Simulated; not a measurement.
The calculation used an electronic-structure code, DFT PBE, scalar-relativistic, plane waves, PAW. Settings: cutoff 420 eV, Γ-centred meshes spaced at most about 0.3 Å⁻¹, and about 0.25 Å⁻¹ or finer for metals (2π included), Gaussian smearing. Cells run with spin keep no moment; the others have no spin polarisation.

These are static total energies at zero pressure.

Two forms of Cu₂PbS₄ were relaxed alike.

A.

```
Cu Pb S
1.0
     5.25128    0.00000    0.00000
     0.00000    5.25128    0.00000
     0.00000    0.00000    5.65662
Cu Pb S
2 1 4
Direct
  0.50000 0.00000 0.00000
  0.00000 0.50000 0.00000
  0.00000 0.00000 0.50000
  0.72010 0.72010 0.22617
  0.72010 0.27991 0.77383
  0.27991 0.27991 0.22617
  0.27991 0.72010 0.77383
```

B.

```
Cu Pb S
1.0
     2.33541   -7.44842    0.00000
     2.33541    7.44842    0.00000
     0.00000    0.00000    4.15812
Cu Pb S
2 1 4
Direct
  0.69042 0.30957 0.50000
  0.30957 0.69042 0.50000
  0.00000 0.00000 0.00000
  0.14993 0.85007 0.50000
  0.37172 0.62828 0.00000
  0.85007 0.14993 0.50000
  0.62828 0.37172 0.00000
```

**Question.** Which is lower in energy, and by how much?

**Answer.** A is lower, by 60 meV/atom. A has space group P-42m (No. 111), 22.3 Å³/atom and no gap on its mesh; B has space group Cmmm (No. 65), 20.7 Å³/atom and no gap. Counting S atoms around Cu and Pb (those within 1.25 times the shortest such distance or 1.15 times the sum of covalent radii, 1.27 where that leaves under three; the shortest distance is added where it exceeds 1.18 times the sum of covalent radii), A has Cu 4, Pb 4 and B has Cu 5, Pb 8 from 3.0 Å. The lower one is the more open, so pressure narrows the difference. In A, around Cu lie 4 S at 2.27 Å; Pb has 4 S at 2.59 Å; S has 2 Cu at 2.27 Å and 1 Pb at 2.59 Å. In B, Cu has 5 S at 2.28–2.41 Å and 2 Cu at 2.93 Å; Pb is surrounded by 8 S at 3.02–3.05 Å; S on its first site has 3 Cu at 2.38–2.41 Å and 2 Pb at 3.05 Å; 1 more site not described. Both come from invented guesses.

These runs have no spin–orbit coupling, which can matter for Pb. No Hubbard U is applied to the 3d shell of Cu. Cells relaxed within their symmetry can be saddle points.
